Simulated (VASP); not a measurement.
## VASP 6.6.1 run: CdTe

INCAR

```
LWAVE = .FALSE.
LASPH = .TRUE.
NBANDS = 7
ENCUT = 520
LREAL = .FALSE.
NSW = 0
LCHARG = .FALSE.
NELM = 58
PREC = Accurate
GGA = PE
ISMEAR = -1
EDIFF = 1E-7
SIGMA = 0.02
ISIF = 2
IBRION = -1
```

KPOINTS

```
KPOINTS created by Atomic Simulation Environment
0
Gamma
6 6 6
0 0 0
```

POSCAR

```
Cd Te
 1.0000000000000000
    -0.0795542853000000    3.2659999331999998    3.2659999331999998
     3.2659999331999998   -0.0795542853000000    3.2659999331999998
     3.2659999331999998    3.2659999331999998   -0.0795542853000000
 Cd  Te
   1   1
Cartesian
 -0.0151044151085499 -0.0151044151085499 -0.0151044151085499
  1.6282158103835500  1.6282158103835500  1.6282158103835500
```

The recommended PBE PAW datasets give the neutral cell 18 valence electrons.

Command

```
mpirun -np 1 vasp_std
```

Q: How does this run end, and what does it give?

A: VASP stopped before the first electronic step.

Standard output (part)

```
POSCAR found type information on POSCAR CdTe
 POSCAR found :  2 types and       2 ions
 LDA part: xc-table for (Slater+PW92), standard interpolation
|     EEEEEEE  RRRRRR   RRRRRR   OOOOOOO  RRRRRR      ###     ###     ###     |
|     E        R     R  R     R  O     O  R     R     ###     ###     ###     |
|     E        R     R  R     R  O     O  R     R     ###     ###     ###     |
|     EEEEE    RRRRRR   RRRRRR   O     O  RRRRRR       #       #       #      |
|     E        R    R   R    R   O     O  R    R      ###     ###     ###     |
|     EEEEEEE  R     R  R     R  OOOOOOO  R     R     ###     ###     ###     |
|     The number of bands is not sufficient to hold all electrons. I am       |
|     sorry, but this calculation does not make sense. If you want to         |
|     calculate only selected states, you need to set either EFERMI or        |
|     EREF. EREF specifies around which energy states are supposed to be      |
|     calculated.                                                             |
|     I found NBANDS = 7, NELECT = 18.                                        |
|       ---->  I REFUSE TO CONTINUE WITH THIS SICK JOB ... BYE!!! <----       |
```

The fault: too few bands.

The VASP run behind this (2 atoms in its input) lasted 0.9 s of wall time on one MPI rank of Intel Xeon Platinum 8488C. The host was shared with other jobs, which can slow a run.
